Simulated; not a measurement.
# Cs$_{2}$SeCl$_{6}$: reading a single point

```
Se Cs Cl
1.0
     0.00000    4.99040    4.99040
     4.99040    0.00000    4.99040
     4.99040    4.99040    0.00000
Se Cs Cl
1 2 6
Direct
  0.00000 0.00000 0.00000
  0.25000 0.25000 0.25000
  0.75000 0.75000 0.75000
  0.76000 0.24000 0.24000
  0.24000 0.76000 0.24000
  0.24000 0.76000 0.76000
  0.76000 0.24000 0.76000
  0.24000 0.24000 0.76000
  0.76000 0.76000 0.24000
```

The numbers come from plane-wave PAW DFT: r2SCAN, no spin polarisation, 500 eV, 5×5×5 Γ-centred k points, fermi-dirac occupations (width 0.1 eV). Nothing was relaxed.

**Question.** Which atom feels the largest force, and which way?

**Answer.** The largest is on Cl8 (and as large on other atoms): 0.19 eV/Å, components (0.00, 0.00, 0.19). It makes 180° with the line to a nearest neighbour, Se1 at 2.40 Å, pointing away from it.

**Question.** What does the stress say?

**Answer.** The pressure is 2.8 GPa (compression positive), so with the atoms held at these fractions the cell would first expand.

**Question.** Is it stable against the elements?

**Answer.** -1.34 eV an atom against the elements' usual phases (free molecules for gases, crystals otherwise, with no correction for O₂ or N₂), so it is bound against them; other compounds may still compete. Relaxing would lower it.

**Question.** What is the band gap?

**Answer.** The gap is 2.66 eV, indirect (the least direct gap found is 2.91 eV).

**Question.** Describe some of the short contacts.

**Answer.** Se–Cl at 2.40 Å: least valence density 0.56 e/Å³ and ELF 0.55 there. Cs–Cl at 3.53 Å: least valence density 0.07 e/Å³ and ELF 0.04 there, a closed-shell (ionic or weak) contact. These are pseudo-fields; inside the PAW spheres they differ from the all-electron ones.

Origin: a known structure type with other elements, at an estimated volume, so it need not be a known compound.

Time and hardware: the run behind this (9 atoms in its input) needed 84 s on one thread (processor not recorded). Command: `dft run input.yaml --threads 1 --pin off --max-ram 2560MiB --backend cpu --events-out ev --progress --plain --runs-dir out`. The program was a development build.
